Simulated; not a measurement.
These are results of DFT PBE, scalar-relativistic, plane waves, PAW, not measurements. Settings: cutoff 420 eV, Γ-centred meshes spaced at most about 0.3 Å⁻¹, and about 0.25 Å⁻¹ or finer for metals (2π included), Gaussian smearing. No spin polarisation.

These are static total energies at zero pressure.

Two relaxed structures of B3F2:

1.

```yaml
crystal:
  lattice:
    - [2.90291, 0.00000, 0.00000]
    - [0.00000, 2.90291, 0.00000]
    - [0.00000, 0.00000, 6.42725]
  atoms:
    - { symbol: B, position: [0.50000, 0.00000, 0.00197] }
    - { symbol: B, position: [0.00000, 0.50000, 0.00197] }
    - { symbol: B, position: [0.00000, 0.00000, 0.13537] }
    - { symbol: F, position: [0.00000, 0.00000, 0.34848] }
    - { symbol: F, position: [0.50000, 0.50000, 0.78220] }
```

2.

```yaml
crystal:
  lattice:
    - [3.52387, 0.00000, 0.00000]
    - [0.00000, 6.45705, 0.00000]
    - [-1.63733, 0.00000, 3.70615]
  atoms:
    - { symbol: B, position: [0.03343, 0.50000, 0.20058] }
    - { symbol: B, position: [0.17059, 0.00000, 0.23647] }
    - { symbol: B, position: [0.65220, 0.33391, 0.20755] }
    - { symbol: B, position: [0.65220, 0.66609, 0.20755] }
    - { symbol: B, position: [0.28806, 0.25347, 0.39473] }
    - { symbol: B, position: [0.28806, 0.74653, 0.39473] }
    - { symbol: F, position: [0.97857, 0.50000, 0.83299] }
    - { symbol: F, position: [0.98891, 0.00000, 0.87299] }
    - { symbol: F, position: [0.47048, 0.74864, 0.82271] }
    - { symbol: F, position: [0.47048, 0.25136, 0.82271] }
```

Problem. Which would you expect to be lower, and how large is the difference?

Solution. Cell 2 is lower, by 286 meV/atom. Cell 1 has space group P4mm (No. 99), 10.8 Å³/atom and no gap on its mesh; cell 2 has space group Pm (No. 6), 8.4 Å³/atom and a gap of 1.46 eV. Counting F atoms around B (those within 1.25 times the shortest such distance or 1.15 times the sum of covalent radii; the shortest distance is added where it is long for a bond; a slash parts the counts of unlike sites), cell 1 has B 1/2 from 2.0 Å and cell 2 has B 1. Cell 1 and cell 2 both hold B–B nets. In cell 1, B on a site of symmetry 2mm is surrounded by 2 B at 1.69 Å, 2 F at 2.03 Å and 4 B at 2.05 Å; around B on a site of symmetry 4mm lie 1 F at 1.37 Å and 4 B at 1.69 Å; F on its first site has 1 B at 1.37 Å; 1 more site not described. In cell 2, around B on a site of symmetry m lie 1 F at 1.42 Å, 2 B at 1.73 Å and 2 B at 1.84 Å; around B on a second site of symmetry m lie 1 F at 1.35 Å and 2 B at 1.75 Å; around F on a site of symmetry m lies 1 B at 1.42 Å; 4 more sites not described. Origin: cell 1, invented; cell 2, invented, then shaken at random and relaxed again.

No dispersion correction is applied, so the spacing and binding between layers, chains or molecules are poorly described (P4mm), and this can change margins and order among such cells. Kohn–Sham gaps at this level usually fall short of measured ones. In P4mm an odd number of electrons in the primitive cell allows no gap without spin; a larger cell or a magnetic state could open one. Cells relaxed within their symmetry can be saddle points.
